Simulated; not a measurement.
The computed numbers are results of r²SCAN, scalar-relativistic (no spin polarisation) in a plane-wave PAW code at 500 eV, 8×8×4 k-mesh, Gaussian smearing of 0.05 eV; PAW files: the program's generated set soft_2.

A crystal of composition XGeSe, relaxed at this level of theory, gives this pattern between 10° and 80°.

Cu Kα1 powder pattern (kinematic, no thermal factors).
| 2θ (°) | relative intensity |
| --- | --- |
| 10.54 | 3 |
| 21.18 | 1 |
| 26.21 | 16 |
| 32.00 | 38 |
| 32.16 | 31 |
| 34.09 | 28 |
| 35.78 | 99 |
| 40.35 | 82 |
| 40.48 | 100 |
| 43.12 | 6 |
| 48.98 | 64 |
| 49.91 | 2 |
| 54.69 | 4 |
| 56.08 | 6 |
| 56.40 | 4 |
| 59.71 | 25 |
| 59.81 | 10 |
| 60.52 | 22 |
| 65.27 | 39 |
| 66.04 | 2 |
| 67.28 | 6 |
| 71.79 | 20 |
| 72.16 | 9 |
| 72.53 | 1 |
| 76.45 | 6 |
| 77.27 | 15 |

Question: Which lattice and cell does the pattern come from?

Answer: Tetragonal, space group P4/nmm (No. 129), a = 3.716 Å, b = 3.716 Å, c = 8.384 Å, α = 90.00°, β = 90.00°, γ = 90.00°. The line positions fix the lattice at most, not the space group, and lines under 1 % of the strongest aren't listed; this is the group of the computed cell.

The calculation on XGeSe, where X is one element, gave:

```json
{
  "Band gap": "zero (semimetal)",
  "Density of states at the Fermi level": "about 0.03 states/(eV·atom) (so small a value isn't resolved on this mesh)",
  "Bader charges": "X 1.74; Ge -0.62; Se -1.12 e",
  "Formation energy from the elements (0 K, uncorrected)": "-1.18 eV/atom"
}
```

Sites: X on 2c, Ge on 2a, Se on 2c.

Question: Which element is X?
A. Mo
B. Nb
C. Sr
D. Zr

Answer: D. X is Zr, so the compound is ZrGeSe.

The start was a prototype's sites filled with these elements; the Crystallography Open Database holds the compound in this structure.

Wall-clock times with 6 atoms in the input, where recorded: r2SCAN fixed-volume relaxation (5 runs), 34 to 79 s each; r2SCAN single point, 42 s. They ran on 4 threads of Arm Neoverse V2. Launch command: `dft run input.yaml --threads 4 --pin off --max-ram 7168MiB --backend cpu --events-out ev --progress --plain --runs-dir out`. This isn't a like-for-like benchmark. The hosts were shared, so the times are rough. The program was a development build.
